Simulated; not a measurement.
Method: DFT PBE, scalar-relativistic, plane waves, PAW. Settings: cutoff 420 eV, Γ-centred meshes spaced at most about 0.3 Å⁻¹, and about 0.25 Å⁻¹ or finer for metals (2π included), Gaussian smearing. No spin polarisation in the final relaxations.

Temperature and zero-point effects are left out. All come from trial cells, and lower structures may exist.

Question: These unrelaxed guesses for TiSe2 are each relaxed within their symmetry. Order them by the energy at which they end, lowest first.
A.

```
CELL_PARAMETERS angstrom
0.00000 2.45224 7.36759
1.80775 0.00000 7.36759
1.80775 2.45224 0.00000
ATOMIC_POSITIONS crystal
Ti 0.00000 0.00000 0.00000
Se 0.33863 0.33863 0.66137
Se 0.66137 0.66137 0.33863
```

B.

```
CELL_PARAMETERS angstrom
4.03677 0.00000 0.00000
0.00000 4.03677 0.00000
0.00000 0.00000 4.08186
ATOMIC_POSITIONS crystal
Ti 0.00000 0.00000 0.00000
Se 0.50000 0.00000 0.74132
Se 0.00000 0.50000 0.25868
```

Answer: B (ends in P-4m2, 0 meV/atom), A (ends in I4/mmm, 90 meV/atom).

No dispersion correction is applied, so the spacing and binding between layers, chains or molecules are poorly described (P-4m2, I4/mmm), and this can change margins and order among such cells. Cells relaxed within their symmetry can be saddle points. The part of the Crystallography Open Database at hand lists TiSe2 in space group No. 164, which no cell shown has. Some types were kept out of the candidates beforehand, so the set may lack a known form.

Of two of the runs behind this (PBE cell relaxation; inputs of 3 atoms), the shorter took 13 s of wall time and the longer 3.8 min, on one thread of Intel Xeon Platinum 8488C (Sapphire Rapids). Launch command: `dft run input.yaml --threads 1 --pin off --max-ram 2560MiB --backend cpu --events-out ev --progress --plain --runs-dir out`. The hosts were shared with other jobs. The program was a development build.
